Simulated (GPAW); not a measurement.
A run of GPAW 26.7.0:

Contents of run.py:

```python
import numpy as np
from ase import Atoms
from ase.dft.bandgap import bandgap
from ase.io import write
from ase.units import GPa
from gpaw import GPAW, PW

atoms = Atoms(['V', 'As'],
              cell=[[3.06811, 0.0, 0.0],
                    [0.0, 3.06811, 0.0],
                    [0.0, 0.0, 3.06811]],
              scaled_positions=[[0.0, 0.0, 0.0],
                                [0.5, 0.5, 0.5]],
              pbc=True)
atoms.set_initial_magnetic_moments([2.0, 0.0])

calc = GPAW(mode=PW(600),
            xc='MGGA_X_R2SCAN+MGGA_C_R2SCAN',
            kpts={'size': (7, 7, 7), 'gamma': True},
            occupations={'name': 'fermi-dirac', 'width': 0.05},
            setups={'V': ':d,4.0'},
            nbands=19,
            convergence={'density': 1e-05, 'energy': 1e-05},
            maxiter=150,
            txt='gpaw.txt')
atoms.calc = calc
energy = atoms.get_potential_energy()
forces = atoms.get_forces()
stress = atoms.get_stress()
calc.write('gs.gpw')
write('result.traj', atoms)
print(f'Energy: {energy:.6f} eV')
print('Forces (eV/A):')
print(forces.round(4))
print('Stress (GPa):', (stress / GPa).round(3))
print('Moments:', calc.get_magnetic_moments().round(3))
print('Fermi level:', round(calc.get_fermi_level(), 4), 'eV')
print(f'Gap: {bandgap(calc)[0]:.4f} eV, direct: {bandgap(calc, direct=True)[0]:.4f} eV')

dense = calc.fixed_density(kpts={'size': (10, 10, 10), 'gamma': True}, update_fermi_level=True,
                           nbands=28, convergence={'bands': 'CBM+6.0', 'eigenstates': 1e-6}, txt='dos.txt')
ef = dense.get_fermi_level()
dos = dense.dos(shift_fermi_level=False)
energies = np.linspace(ef - 14, ef + 6, 401)
spins = [0, 1]
columns = [energies] + [dos.raw_dos(energies, spin=s, width=0.1) for s in spins]
for symbol, l in [('As', 0), ('As', 1), ('As', 2), ('V', 0), ('V', 1), ('V', 2)]:
    for s in spins:
        columns.append(sum(dos.raw_pdos(energies, a=a.index, l=l, spin=s, width=0.1)
                           for a in atoms if a.symbol == symbol))
np.savetxt('dos.dat', np.array(columns).T, fmt='%.4f')
print('Fermi level on the dense mesh:', round(ef, 4), 'eV')
```

Potentials or basis: GPAW PAW data sets (gpaw-data 1.2.1), pw.

The run is started by

```console
$ OMP_NUM_THREADS=1 python run.py
```

Hardware: 1 thread of Arm Neoverse V1 (shared host).

Task: Estimate the wall time of this run.

Result: It took 2.1 min on 1 thread of Arm Neoverse V1, on a shared host, peak memory 0.33 GiB. Counts: scf iterations 18, plane waves 974, bands 19, k points 20.
